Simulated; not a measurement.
An input:

```yaml
crystal:
  lattice:
    - [3.4868874517, 0.0, 0.0]
    - [-1.7434437258, 3.0197331133, 0.0]
    - [0.0, 0.0, 11.3320268333]
  atoms:
    - { symbol: "Y", position: [1.0, 0.0, 0.0], spin: -0.33 }
    - { symbol: "Y", position: [1.0, 0.0, 0.5], spin: -0.33 }
    - { symbol: "Y", position: [0.3333333333, 0.6666666667, 0.25], spin: -0.362 }
    - { symbol: "Y", position: [0.6666666667, 0.3333333333, 0.75], spin: -0.362 }
hamiltonian:
  xc: r2scan
  pseudopotentials:
    kind: paw
    paw:
      "Y": "pseudopotentials/Y.paw"
basis:
  ecutwfc: 500
  fft_grid_basis: typed
kpoints:
  mp_grid: { grid: [13, 13, 4], shift: [0, 0, 0] }
magnetization:
  spin_polarized: true
scf:
  occupations: { method: fermi_dirac, width: 0.05 }
output:
  stress: true
```

Output

```
Engine: dft, aarch64-unknown-linux-gnu
Pseudopotentials: kind: paw
Pseudopotential: Y, paw, valence charge 11, recommended cutoff 500 eV (meta_gga) 
Functional definition: r2SCAN
  parameter k0 = 0.174
  parameter k1 = 0.065
  parameter a1 = 4.9479
  exchange = r2scan_x(k0 = k0, k1 = k1, a1 = a1)
  correlation = r2scan_c
Crystal: 4 atoms, lattice volume = 119.320 Å³
Basis set: ecut = 500 eV, 3041 PW (Γ), exchange–correlation on 108×108×360 points (64 copies of the dense FFT grid, shifted against one another)
Bands: 28, of which v1, the nominal top of the filled ones, is band 22 counted from 1 (21 counted from 0)
Symmetry: 24 space group operations
Space group: P63/mmc (ITA 194), of the structure as read, at distance tolerance 4.9e-5 Å
Magnetic group: BNS 194.263 (UNI 1493), of the structure as read, at distance tolerance 4.9e-5 Å
k-points: 63 of 676
Non-local potential: Y, projectors of the file, l = 0: 3, l = 1: 2, l = 2: 2, l = 3: 1
PAW form: soft (Blöchl's): semilocal exchange-correlation on the pseudo side does not see the compensation charge
PAW frozen core: Y, regenerated for the run's functional (the file was generated under x = pbe(κ = 0.804, μ = 0.2195149727645171), c = pbe(β = 0.06672455060314922))
PAW one-centre angular grid: Y, 590 points (default); XC on 160 Gauss nodes
Initial density: superposition of atomic densities (chi_scale 0.1, normalization cell)
Starting moments: Σ|m| = 1.384 μB on 4 of 4 sites
Initial wavefunctions: pseudopotential atomic-orbital guess
Functional: x = r2scan, c = r2scan; τ floored in thin density (d = 2e-4 eV/Å³)
iter 1 solved again at ethr=9.33e-4 eV; its pass at ethr=3.10e-3 eV (dr2=4.11e-1 eV) is discarded
SCF iter   1: F=—  HF=-15438.219854 eV  |F-HF|=—  |Δ(HF+E_count)|=         —  Δρ=1.12e-2 (↑6.86e-3 ↓1.12e-2)  dr2=4.75e-1  dr2_τ=4.80e-3  dr2_m=1.73e-2  M=-0.788 μB ∫|m|=0.788 μB  β_m=0.70  ethr=9.33e-4  ⟨swp⟩=2.0  Hψ=19379  notcnv=0
Mixer restart at iter 1: flushing history
eigensolver tolerance schedule calibrated: the retry pair's looser diagonalisation under-reported the residual by θ = 0.14 (0.26/decade); ethr = c·dr2/N_el runs at the constant in force after the calibration composes with the one it found (an armed cap, an earlier calibration), c = 1.5e-2
spin=Collinear: Kerker preconditioning applied to the charge; magnetization (m = ρ↑ − ρ↓) channel mixes plain (no charge-response kernel on spin).
...
SCF converged after 44 iterations
Stability not told: the lowest value that the SCF's own minimisation read on its close, 1.5e-1 (residual 3.2e-3), is positive but too near zero to vouch for directions that it does not look along, and a probe of this close did not settle it: no lower mode is shown, and none is ruled out
Magnetization: -0.0008 μB (21.9996 up, 22.0004 down)
Absolute magnetization: 0.0009 μB (∫|ρ↑−ρ↓|, with the PAW one-centre terms)
Spin contamination: 0.0000 ħ² per cell (⟨S²⟩ above its minimum at these occupations)
Per-site moments (μB) at R_I (Å): [(-8.462822588523195e-5, 1.4336212857348638), (-8.462822588502839e-5, 1.4336212857348638), (-0.0001720090359996407, 1.4336212857348638), (-0.00017200903599975262, 1.4336212857348638)]
Free energy (F): -15438.578834 eV
Harris-Foulkes:  -15438.578834 eV  (|F-HF|=3.64e-11)
Internal energy: -15438.532212 eV  (E = F + TS)
E sigma→0 (E₀):  -15438.555523 eV
Entropy (-TS):   -0.046622 eV (-11.656 meV/atom)
Fermi energy:    10.546751 eV
--- Per-component energies (eV) ---
  E_band       = -461.751198
  E_kinetic    = 1224.102946
  E_local      = -2309.381939  (includes V_loc(G=0)·N_el)
  E_nonlocal   = 200.959397
  E_hartree    = 731.006174
  E_xc         = -672.215918
  E_vxc        = -889.059846  (∫ρ·V_xc dr)
  E_paw        = -11367.161559  (= ΣΔE_a)
  E_vpaw       = -199.154108  (= ΣTr[D̂ρ^β])
  E_aug_tail   = 0.000013  (compensation charges beyond the density's cutoff)
  E_vtau       = 48.769551  (kinetic-family band-sum trace: ∫τ·v_τ [+ j·A + Jᵃ·Aᵃ] dr)
  E_ewald      = -3245.225513
  E_core_change = -0.615814  (= ΣΔE_core)
  E_smearing   = -0.046622  (= −TS)
  E_closure    = -0.000000  (closes the sum)
  Σ components = -15438.578834   (vs F -15438.578834, Δ=0.00e0)
--- Stress (GPa, compression-positive) ---
        5.118913       0.000000      -0.000000
        0.000000       5.118913       0.000000
       -0.000000       0.000000       4.194061
  P = ⅓ Tr σ = 4.8106 GPa (48.106 kbar)
--- Band table (eV; the first three rows and the last of 126) ---
  k-point 0 ↑: bands = ["-33.4186", "-33.3682", "-33.3645", "-33.3135", "-13.1762", "-12.7988", "-12.7811", "-12.4824", "-12.4824", "-12.4340", "-12.4340", "-12.4295", "-12.4295", "-12.3805", "-12.3805", "-12.3762", "5.4598", "6.9993", "7.0232", "8.4447", "11.3655", "11.4113", "11.4729", "12.4799", "12.4799", "12.5676", "12.5676", "12.7142"]
  k-point 1 ↑: bands = ["-33.4146", "-33.3865", "-33.3461", "-33.3175", "-13.1477", "-12.9409", "-12.6349", "-12.4786", "-12.4786", "-12.4513", "-12.4513", "-12.4121", "-12.4121", "-12.4087", "-12.3844", "-12.3844", "5.5727", "6.4009", "7.6243", "8.3691", "11.1946", "11.2819", "11.8286", "12.5211", "12.5211", "12.5841", "12.6035", "12.6035"]
  k-point 2 ↑: bands = ["-33.4034", "-33.4034", "-33.3290", "-33.3290", "-13.0657", "-13.0657", "-12.5005", "-12.5005", "-12.4677", "-12.4677", "-12.4677", "-12.4677", "-12.3956", "-12.3956", "-12.3956", "-12.3956", "5.8990", "5.8990", "8.1051", "8.1051", "11.1581", "11.1581", "12.2486", "12.2486", "12.6106", "12.6106", "12.6106", "12.6106"]
  k-point 62 ↓: bands = ["-33.2955", "-33.2955", "-33.2873", "-33.2873", "-12.9966", "-12.9966", "-12.9553", "-12.9553", "-12.8406", "-12.8406", "-12.7868", "-12.7868", "-12.5937", "-12.5937", "-12.5510", "-12.5510", "9.7246", "9.7246", "9.7991", "9.7991", "10.1551", "10.1551", "10.2318", "10.2318", "11.3513", "11.3513", "11.4222", "11.4222"]
```

Timing: a run of the r2SCAN equation of state behind this (4 atoms in its input) took 34 s of wall time on 2 threads of Intel Xeon 6975P-C (Granite Rapids), with a peak memory of 0.81 GiB. Command: `dft run input.yaml --threads 2 --pin off --max-ram 6144MiB --backend cpu --events-out ev --progress --plain --runs-dir out`. The host was shared with other jobs. The program was a development build.
